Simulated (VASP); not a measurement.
AlGaN2:

```
Al Ga N
1.0
     3.22183    0.00000    0.00000
    -1.61092    2.79019    0.00000
     0.00000    0.00000   10.41214
Al Ga N
2 2 4
Cartesian
  0.0000 0.0000 2.6030
  1.6109 0.9301 0.0000
  1.6109 0.9301 5.2061
  0.0000 0.0000 7.8091
  1.6109 0.9301 1.9783
  0.0000 0.0000 4.5813
  1.6109 0.9301 7.1844
  0.0000 0.0000 9.7874
```

The cell was built by a generator and needn't be a form met in nature.

| Quantity | Value |
| --- | --- |
| Program | VASP 6.6.1 |
| Task | relaxation of cell and atoms |
| Functional | PBE |
| Potentials or basis | VASP PAW PBE potentials, release 64 (Al, Ga_d, N) |
| Cutoff | 520 eV |
| k mesh | 5 × 5 × 2 |
| Occupations | gaussian, width 0.15 eV |
| Spin | no spin polarisation |

At the start: pressure -7.2 GPa; volume 11.70 Å³/atom.

Where does the relaxation end?

Over 9 steps the energy falls by 21.9 meV/atom and the volume is 11.21 Å³/atom (-4.2 %); space group P3m1 (No. 156, to 0.05 Å).

Step by step:
```tsv
step	energy change (eV)	largest force (eV/Å)	pressure (GPa)	volume (Å³)
1	0.0000	0.9877	-7.19	93.60
2	-0.0816	0.5817	6.55	86.66
3	-0.1310	0.4504	1.00	89.20
4	-0.1615	0.2188	0.42	89.33
5	-0.1731	0.1598	0.47	89.44
6	-0.1744	0.1395	0.43	89.48
7	-0.1738	0.1193	-1.20	89.93
8	-0.1753	0.0813	0.21	89.67
9	-0.1753	0.0408	-0.22	89.72
```

Final structure:
```yaml
crystal:
  lattice:
    - [3.17382, 0.00000, 0.00000]
    - [-1.58691, 2.74861, 0.00000]
    - [0.00000, 0.00000, 10.28420]
  atoms:
    - { symbol: Al, position: [0.00000, 0.00000, 0.24656] }
    - { symbol: Al, position: [0.66667, 0.33333, 0.00356] }
    - { symbol: Ga, position: [0.66667, 0.33333, 0.49743] }
    - { symbol: Ga, position: [0.00000, 0.00000, 0.75393] }
    - { symbol: N, position: [0.66667, 0.33333, 0.18935] }
    - { symbol: N, position: [0.00000, 0.00000, 0.43223] }
    - { symbol: N, position: [0.66667, 0.33333, 0.68980] }
    - { symbol: N, position: [0.00000, 0.00000, 0.94714] }
```

Caveat: the k mesh is coarse (spacing up to 0.45 Å⁻¹), so the values aren't converged.

Timing: the PBE cell relaxation behind this (8 atoms in its input) needed 19 s of wall time on 4 MPI ranks of Intel Xeon 6975P-C (Granite Rapids). Launch command: `mpirun -np 4 vasp_std > vasp.out`. The host was shared with other jobs.
